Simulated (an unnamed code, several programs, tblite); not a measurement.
Energy against volume for Zn3HgS4 as one 8-atom ordering (I-42m) on the zincblende lattice, at fixed shape and fractional coordinates, computed by several methods (PBE and r2SCAN, where shown, with plane waves in the unnamed code); the cell shown is that of r2SCAN. With free coordinates or axes held, a curve is too stiff, and on another method's shape its minimum isn't the method's own volume. Space group I-42m (No. 121), tetragonal; a = 5.525 Å, c = 11.001 Å in the conventional setting, 20.99 Å³ an atom. Zn has 4 S at 2.35 Å; S has 3 Zn at 2.33–2.35 Å and 1 Hg at 2.54 Å; Zn has 4 S at 2.33 Å; Hg has 4 S at 2.54 Å. Simulation only: spin-unpolarised, and no claim that this is the phase found in nature. Energies count from each curve's lowest point; fits are third-order Birch-Murnaghan.

Space group I-42m (No. 121). a = 5.525 Å, b = 5.525 Å, c = 11.001 Å, α = 90.00°, β = 90.00°, γ = 90.00°
```json
{"atom": "Zn", "site": "4d", "symmetry": "-4..", "x": "0.0000", "y": "0.5000", "z": "0.2500"}
{"atom": "S", "site": "8i", "symmetry": "..m", "x": "0.2330", "y": "0.7670", "z": "0.3676"}
{"atom": "Zn", "site": "2b", "symmetry": "-42m", "x": "0.5000", "y": "0.5000", "z": "0.0000"}
{"atom": "Hg", "site": "2a", "symmetry": "-42m", "x": "0.0000", "y": "0.0000", "z": "0.0000"}
```

PBE, on the shape of its own relaxed cell:
```
V (Å³/atom)  E (meV/atom)
     20.336         17.63
     20.985          4.18
     21.634          0.00
     22.283          3.66
     22.932         13.97
```
V₀ = 21.64 Å³ an atom and B₀ = 64 GPa.

GFN1-xTB (tblite), on the shape of the cell shown, as a cluster of 64 atoms at the zone centre:

| V (Å³/atom) | E (meV/atom) |
| --- | --- |
| 18.468 | 180.80 |
| 19.728 | 77.80 |
| 20.987 | 21.82 |
| 22.246 | 0.00 |
| 23.505 | 3.50 |

This method gives a far smaller gap than DFT, or none.
V₀ = 22.66 Å³ an atom and B₀ = 52 GPa.

GFN2-xTB (tblite), on the shape of the cell shown, as a cluster of 64 atoms at the zone centre:

| V (Å³/atom) | E (meV/atom) |
| --- | --- |
| 18.468 | 153.74 |
| 19.728 | 73.19 |
| 20.987 | 27.56 |
| 22.246 | 7.16 |
| 23.505 | 0.00 |

This method gives a far smaller gap than DFT, or none.
The lowest point is an end point, so the minimum isn't bracketed.

light PBE (260 eV, its own mesh), on the shape of the cell shown:
```csv
V (Å³/atom),E (meV/atom)
19.308,67.63
20.147,17.79
20.987,5.40
21.826,0.00
22.666,7.47
23.505,11.72
```
The points scatter about a smooth fit, as a low cutoff and a light mesh can make them, so no fit is quoted.

Question: r2SCAN, on the shape of its own relaxed cell, gives
```tsv
V (Å³/atom)	E (meV/atom)
19.728	19.31
20.357	4.55
20.987	0.00
21.616	4.12
22.246	15.59
```
What equilibrium volume and bulk modulus follow?

Answer: V₀ = 20.99 Å³ an atom and B₀ = 73 GPa.

Spin-orbit coupling is left out; in compounds of Pb, Bi, Tl or Hg it can lower a gap by up to about 1 eV, split its edges or invert the bands.

Wall time of the runs, where recorded: PBE single point in the unnamed code (11 runs, 8 atoms), 0.81 to 10 s each on 2 threads; r2SCAN single point in the unnamed code (5 runs, 8 atoms), 23 to 26 s each on 2 threads. They ran on Arm Neoverse V2. The times give a sense of scale, and aren't a controlled comparison. The hosts were shared, and the unnamed code was a development build.
